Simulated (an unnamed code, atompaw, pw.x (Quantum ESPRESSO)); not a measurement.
Cu (Z = 29): does the PAW (atompaw) potential hold in the solid?

Cu, PAW, made with atompaw 4.2.0.5 (PBE, scalar-relativistic). Core [Ar], reference 3d10 4s1 4p0. Waves: 4s (bound): rc 2.75 bohr; 4s channel at 4.9 Ry: rc 3.00 bohr; 4p (bound, empty): rc 3.00 bohr; 4p channel at 2.55 Ry: rc 3.00 bohr; 3d (bound): rc 1.35 bohr; 3d channel at -0.05 Ry: rc 1.35 bohr. Local part: bessel scheme, radius 3.00 bohr. Core correction: smooth core density matched at 2.95 bohr. Augmentation charge: besselshape compensation charge, radius 1.72 bohr; PAW radius 3.00 bohr; waves and projectors: custom rrkj gramschmidtortho.

Crystal test: fcc Cu in pw.x 7.5, no spin, 15³ k-points, Fermi–Dirac smearing 0.01 Ry, cutoffs 135/900 Ry. The reference is all-electron LAPW (unnamed code) with the same functional, mesh and smearing; V0 and B0 come from Birch–Murnaghan fits to the pressures at five volumes. Errors are pseudo minus all-electron; Δ is the rms difference of the E(V) curves that follow from these fits, minima aligned, over ±6 % about the mean V0. Mesh and smearing are coarse, so the numbers serve the comparison and aren't converged zero-temperature values; the lattice is a test structure that the element need not adopt.

All-electron: a0 = 3.629 Å (V0 = 11.95 Å³/atom), B0 = 140.8 GPa.

How far does the potential miss the all-electron equation of state?

mean pressure error (GPa): +8.52; a0 (Å): 3.693; a0 error (%): +1.76; B0 error (%): +0.5; Δ (meV/atom): 20.2. The largest radius (3.00 bohr) exceeds half the bond length (2.43 bohr), so the spheres overlap, which is one possible source of error among others. This is a poor potential for the solid.

| V (Å³/atom) | P all-electron (GPa) | P pseudo (GPa) |
| --- | --- | --- |
| 11.403 | 7.47 | 18.44 |
| 11.703 | 3.14 | 12.69 |
| 12.003 | -0.58 | 7.76 |
| 12.303 | -3.78 | 3.53 |
| 12.603 | -6.53 | -0.10 |

At the middle volume, how do free energy and pressure move when the wave cutoff is lowered (ecutrho held at 900 Ry)?

```json
{"cutoff (Ry)": "61", "shift of F (meV/atom)": "+119.5", "shift of P (GPa)": "-2.16"}
{"cutoff (Ry)": "81", "shift of F (meV/atom)": "+61.8", "shift of P (GPa)": "-3.41"}
{"cutoff (Ry)": "108", "shift of F (meV/atom)": "+5.5", "shift of P (GPa)": "+0.37"}
```

The run at the middle volume (120 k-points, 9 iterations) took about 22 s on one core of a shared host (AMD EPYC 9R45, 96 threads, 742 GiB, load 130).
